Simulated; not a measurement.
# Is this Ga3As2P stable against decomposition?

The calculation used DFT PBE, scalar-relativistic, plane waves, PAW. Settings: cutoff 420 eV, Γ-centred meshes spaced at most about 0.3 Å⁻¹ (2π included), Gaussian smearing. No spin polarisation.

The zero of energy is the elements' standard structures at the same level; no fitted shifts are applied. The references include black phosphorus.

Temperature and zero-point effects are left out. The reference forms of As and P are held partly by dispersion forces, which this level lacks.

The competitors are the elements and 5 reference phases of this chemical system (from databases or known types: AsP, Ga2AsP, Ga3As, GaAs, GaP), relaxed at the same level; other known phases may be missing.

The candidate was reached from: P and As ordered on zinc blende sites.

```
CELL_PARAMETERS angstrom
4.00495 0.00000 0.00000
-2.00247 3.46838 0.00000
0.00000 0.00000 9.81517
ATOMIC_POSITIONS crystal
Ga 0.00000 0.00000 0.99342
Ga 0.33333 0.66667 0.67337
Ga 0.66667 0.33333 0.33351
P 0.33333 0.66667 0.91666
As 0.66667 0.33333 0.58627
As 0.00000 0.00000 0.24676
```

Problem. Is it stable, and against what?

Solution. Not stable. Its formation energy is -0.370 eV/atom. The lowest competing mixture at this composition is this:

| phase | space group | source | share of atoms | ΔE_f (eV/atom) |
| --- | --- | --- | --- | --- |
| GaAs | F-43m (No. 216) | COD | 0.6667 | -0.352 |
| GaP | F-43m (No. 216) | Materials Project | 0.3333 | -0.432 |

The mixture lies at -0.379 eV/atom, and the candidate lies 9 meV/atom above it. The candidate matches no cell in the subsets of the Crystallography Open Database and the Materials Project at hand. Such a margin is small enough for a metastable phase. Checks: no imaginary mode on a 2×2×1 q mesh.
